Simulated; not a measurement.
input.yaml

```yaml
crystal:
  lattice:
    - [5.2390584319, 0.0, 0.0]
    - [0.0, 5.2390584319, 0.0]
    - [0.0, 0.0, 5.2390584319]
  atoms:
    - { symbol: Nb, position: [0.0, 0.0, 0.0] }
    - { symbol: Nb, position: [0.5, 0.5, 0.5] }
    - { symbol: Nb, position: [0.25, 0.0, 0.5] }
    - { symbol: Nb, position: [0.75, 0.0, 0.5] }
    - { symbol: Nb, position: [0.5, 0.25, 0.0] }
    - { symbol: Nb, position: [0.5, 0.75, 0.0] }
    - { symbol: Nb, position: [0.0, 0.5, 0.25] }
    - { symbol: Nb, position: [0.0, 0.5, 0.75] }
hamiltonian:
  xc: lda
  pseudopotentials:
    kind: paw
    paw:
      Nb: "pseudopotentials/Nb.paw"
basis:
  ecutwfc: 420
  fft_grid_basis: typed
kpoints:
  mp_grid: { grid: [5, 5, 5], shift: [0, 0, 0] }
magnetization:
  spin_polarized: false
scf:
  occupations: { method: fermi_dirac, width: 0.1 }
relax:
  max_steps: 60
  f_tol: 0.01
  cell: {}
```

and its output:

```
Warning: the record states the generating functional pbe (its physics header spells it `PBE`), which answers neither for hamiltonian.xc's functional nor for the lda family's — results may be inconsistent (PPs are generated against a specific XC)
Engine: dft, x86_64-unknown-linux-gnu
Pseudopotentials: kind: paw
Pseudopotential: Nb, paw, valence charge 13, recommended cutoff 420 eV (normal) 
Functional definition: SPW92
  exchange = slater_x
  correlation = pw_c
Crystal: 8 atoms, lattice volume = 143.800 Å³
Basis set: ecut = 420 eV, 2801 PW (Γ)
Bands: 63, of which v1, the nominal top of the filled ones, is band 52 counted from 1 (51 counted from 0)
Symmetry: 48 space group operations
Space group: Pm-3n (ITA 223), of the structure as read, at distance tolerance 5.2e-5 Å
k-points: 10 of 125
Non-local potential: Nb, projectors of the file, l = 0: 3, l = 1: 2, l = 2: 2, l = 3: 1
PAW form: soft (Blöchl's): semilocal exchange-correlation on the pseudo side does not see the compensation charge
PAW frozen core: Nb, regenerated for the run's functional, and the local potential with it (the file was generated under x = pbe(κ = 0.804, μ = 0.2195149727645171), c = pbe(β = 0.06672455060314922))
PAW one-centre angular grid: Nb, 590 points (default); XC on 64 Gauss nodes
Initial density: superposition of atomic densities (neutral atoms: chi_scale 0, normalization atom), corrected by the library's trained network
Initial wavefunctions: pseudopotential atomic-orbital guess
Functional: x = slater, c = lda
SCF iter   1: F=—  HF=-35539.934646 eV  |F-HF|=—  |Δ(HF+E_count)|=         —  Δρ=7.52e-3  dr2=4.27e-2  ethr=1.77e-3  ⟨swp⟩=5.2  Hψ=2390  notcnv=0
SCF iter   2: F=—  HF=-35539.928536 eV  |F-HF|=—  |Δ(HF+E_count)|=   6.11e-3  Δρ=4.01e-3  dr2=8.79e-3  ethr=4.10e-5  ⟨swp⟩=1.0  Hψ=730  notcnv=0
SCF iter   3: F=—  HF=-35539.927525 eV  |F-HF|=—  |Δ(HF+E_count)|=   1.01e-3  Δρ=4.43e-4  dr2=1.36e-4  ethr=8.45e-6  ⟨swp⟩=1.9  Hψ=838  notcnv=0
SCF iter   4: F=—  HF=-35539.927539 eV  |F-HF|=—  |Δ(HF+E_count)|=   1.50e-5  Δρ=8.83e-5  dr2=8.23e-6  ethr=1.31e-7  ⟨swp⟩=1.9  Hψ=951  notcnv=0
SCF iter   5: F=—  HF=-35539.927534 eV  |F-HF|=—  |Δ(HF+E_count)|=   5.90e-6  Δρ=9.57e-6  dr2=1.20e-7  ethr=7.91e-9  ⟨swp⟩=2.2  Hψ=832  notcnv=0
SCF iter   6: F=-35539.927534 eV  HF=-35539.927534 eV  |F-HF|=3.93e-10  |Δ(HF+E_count)|=   2.27e-8  Δρ=1.81e-6  dr2=2.83e-9  ethr=9.62e-11  ⟨swp⟩=3.2  Hψ=1751  notcnv=0
SCF 1 converged in 6 iterations: F = -35539.927534 eV  dr2 = 2.83e-9
relax step   1: F+E_penalty+E_count = -35539.92753356 eV  Δ(F+E_penalty+E_count) = +0.000e0 eV  max|allowed force component| = 9.396e-18 eV/Å  Δτ_max = 0.0000 Å  P = -4.043 GPa  Ω = 143.800 Å³  (6 SCF iters, dr2 threshold 1.00e-7 eV, accepted)
Crystal: 8 atoms, lattice volume = 131.416 Å³
...
iter 6 did not close the SCF: its close was put off for the readings that it lacked (scf_convergence_deferred on its scf_iter line)
SCF iter   6: F=-35539.969309 eV  HF=-35539.969309 eV  |F-HF|=0.00e0  |Δ(HF+E_count)|=  7.28e-12  Δρ=8.03e-10  dr2=4.97e-16  ethr=1.00e-12  ⟨swp⟩=1.0  Hψ=630  notcnv=0
SCF iter   7: F=-35539.969309 eV  HF=-35539.969309 eV  |F-HF|=7.28e-12  |Δ(HF+E_count)|=    0.00e0  Δρ=1.18e-10  dr2=1.20e-17  ethr=1.00e-12  ⟨swp⟩=1.0  Hψ=1300  notcnv=0
SCF 5 converged in 7 iterations: F = -35539.969309 eV  dr2 = 1.20e-17
relax step   5: F+E_penalty+E_count = -35539.96930884 eV  Δ(F+E_penalty+E_count) = +2.891e-4 eV  max|allowed force component| = 3.397e-17 eV/Å  Δτ_max = 0.0000 Å  P = -0.000 GPa  Ω = 140.548 Å³  stress off target by 4.94e-4 GPa  SCF on the basis re-selected at this cell (its energy is not comparable with the rows above)  (7 SCF iters)
basis re-selected at this cell: Δ(F+E_penalty+E_count) = +2.891e-4 eV, ΔP = -0.002 GPa vs the last step (what re-selecting the basis moved, of the pressure what is left beyond the Pulay correction that the steps carried, after the strain that the cell walked since its last selection, with what the two solves' SCF thresholds leave and, on support functions, any second-order correction that the steps lacked; it is no measure of the basis error at this ecutwfc). This SCF's stress stands 4.94e-4 GPa from its target on what of the cell is left free (relax.cell.stress_tol is 5.00e-2 GPa) and its largest allowed force component is 3.40e-17 eV/Å (relax.f_tol is 1.00e-2 eV/Å): within both
SCF converged after 7 iterations
Free energy (F): -35539.969309 eV
Harris-Foulkes:  -35539.969309 eV  (|F-HF|=7.28e-12)
Internal energy: -35539.591164 eV  (E = F + TS)
E sigma→0 (E₀):  -35539.780236 eV
Entropy (-TS):   -0.378145 eV (-47.268 meV/atom)
Fermi energy:    18.103659 eV
--- Per-component energies (eV) ---
  E_band       = -510.479406
  E_kinetic    = 3175.376914
  E_local      = -5520.453400  (includes V_loc(G=0)·N_el)
  E_nonlocal   = 997.664044
  E_hartree    = 1717.096524
  E_xc         = -1399.684984
  E_vxc        = -1706.577869  (∫ρ·V_xc dr)
  E_paw        = -23722.532981  (= ΣΔE_a)
  E_vpaw       = -890.682187  (= ΣTr[D̂ρ^β])
  E_aug_tail   = 0.000044  (compensation charges beyond the density's cutoff)
  E_ewald      = -10790.462879
  E_core_change = 3.405555  (= ΣΔE_core)
  E_smearing   = -0.378145  (= −TS)
  E_closure    = 0.000000  (closes the sum)
  Σ components = -35539.969309   (vs F -35539.969309, Δ=0.00e0)
--- Forces (eV/Å), atoms counted from 1 ---
  atom   1  Nb    -0.00000000    -0.00000000     0.00000000
  atom   2  Nb    -0.00000000     0.00000000    -0.00000000
  atom   3  Nb    -0.00000000    -0.00000000    -0.00000000
  atom   4  Nb     0.00000000     0.00000000     0.00000000
  atom   5  Nb     0.00000000     0.00000000    -0.00000000
  atom   6  Nb    -0.00000000    -0.00000000     0.00000000
  atom   7  Nb     0.00000000    -0.00000000     0.00000000
  atom   8  Nb    -0.00000000     0.00000000    -0.00000000
  max |Σ_I F_I| component: 4.63e-18 eV/Å
--- Stress (GPa, compression-positive) ---
       -0.000494      -0.000000      -0.000000
       -0.000000      -0.000494      -0.000000
       -0.000000      -0.000000      -0.000494
  P = ⅓ Tr σ = -0.0005 GPa (-0.005 kbar)
--- Relaxed structure (4 steps of the walk, 3 accepted, 1 SCFs on fresh bases) ---
  F+E_penalty+E_count = -35539.96930884 eV   max|allowed force component| = 3.397e-17 eV/Å   (the final SCF, on the basis selected at the relaxed cell)
  cell:  # Å, volume = 140.5476 Å³
    - [5.199254973858156, 2.5679065925163148e-34, 9.62964972193618e-35]
    - [-1.2839532962581574e-34, 5.199254973858156, -1.2839532962581574e-34]
    - [-3.2098832406453934e-35, -1.2839532962581574e-34, 5.199254973858156]
  atoms:
    - { symbol: Nb, position: [-1.1981427416747754e-36, 1.0773561918742284e-36, 4.098515745554164e-37] }
    - { symbol: Nb, position: [0.5, 0.5, 0.5] }
    - { symbol: Nb, position: [0.25, 3.805374642183732e-35, 0.5] }
    - { symbol: Nb, position: [0.75, -3.5468241142205816e-35, 0.5] }
    - { symbol: Nb, position: [0.5, 0.25, 5.0558332919609836e-37] }
    - { symbol: Nb, position: [0.5, 0.75, -5.621248967807494e-36] }
    - { symbol: Nb, position: [5.251784227241119e-36, 0.5, 0.25] }
    - { symbol: Nb, position: [5.251784227241118e-36, 0.5, 0.75] }
```

Run time: the run behind this (8 atoms in its input) took 19 s of wall time on 2 threads (processor not recorded). The program was a development build.
